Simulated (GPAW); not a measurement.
MoP in GPAW: convergence with bands over the usual count

Input of the first run (bands over the usual count 0.72); the others differ in this setting and in those tied to it:

File run.py:

```python
from ase import Atoms
from ase.dft.bandgap import bandgap
from ase.io import write
from ase.units import GPa
from gpaw import GPAW, PW

atoms = Atoms(['Mo', 'P'],
              cell=[[3.5188, 0.0, 0.0],
                    [0.0, 3.5188, 0.0],
                    [0.0, 0.0, 2.54139]],
              scaled_positions=[[0.5, 0.5, 0.5],
                                [0.0, 0.0, 0.5]],
              pbc=True)

calc = GPAW(mode=PW(600),
            xc='PBE',
            kpts={'size': (6, 6, 8), 'gamma': True},
            occupations={'name': 'fermi-dirac', 'width': 0.05},
            nbands=14,
            convergence={'density': 1e-05, 'energy': 1e-05},
            maxiter=100,
            txt='gpaw.txt')
atoms.calc = calc
energy = atoms.get_potential_energy()
forces = atoms.get_forces()
stress = atoms.get_stress()
calc.write('gs.gpw')
write('result.traj', atoms)
print(f'Energy: {energy:.6f} eV')
print('Forces (eV/A):')
print(forces.round(4))
print('Stress (GPa):', (stress / GPa).round(3))
print('Fermi level:', round(calc.get_fermi_level(), 4), 'eV')
print(f'Gap: {bandgap(calc)[0]:.4f} eV, direct: {bandgap(calc, direct=True)[0]:.4f} eV')
```

Potentials or basis: GPAW PAW data sets (gpaw-data 1.2.1), pw.

The run is started by

```console
$ OMP_NUM_THREADS=1 python run.py
```

The cell was built by a generator and needn't be a form met in nature.

Hardware: 1 thread of Arm Neoverse V2, with other jobs on the host.

```
bands over the usual count  energy less the tightest run, at zero smearing (meV/atom)  SCF cycles  CPU time (s)  peak memory (GiB)
                      0.72                                                       0.00          10           9.6               0.15
                       0.8                                                       0.00          10            11               0.15
                       0.9                                                       0.00          10            12               0.15
                         1                                                       0.00          10            13               0.16
                       1.3                                                       0.00          10            17               0.16
                       1.7                                                       0.00          10            23               0.17
                       2.5                                                       0.00          11            33               0.18
```

Against the tightest run, the energy stays within 1 meV/atom from 0.72 on. The tightest run that finished is the yardstick and may itself not be fully converged.
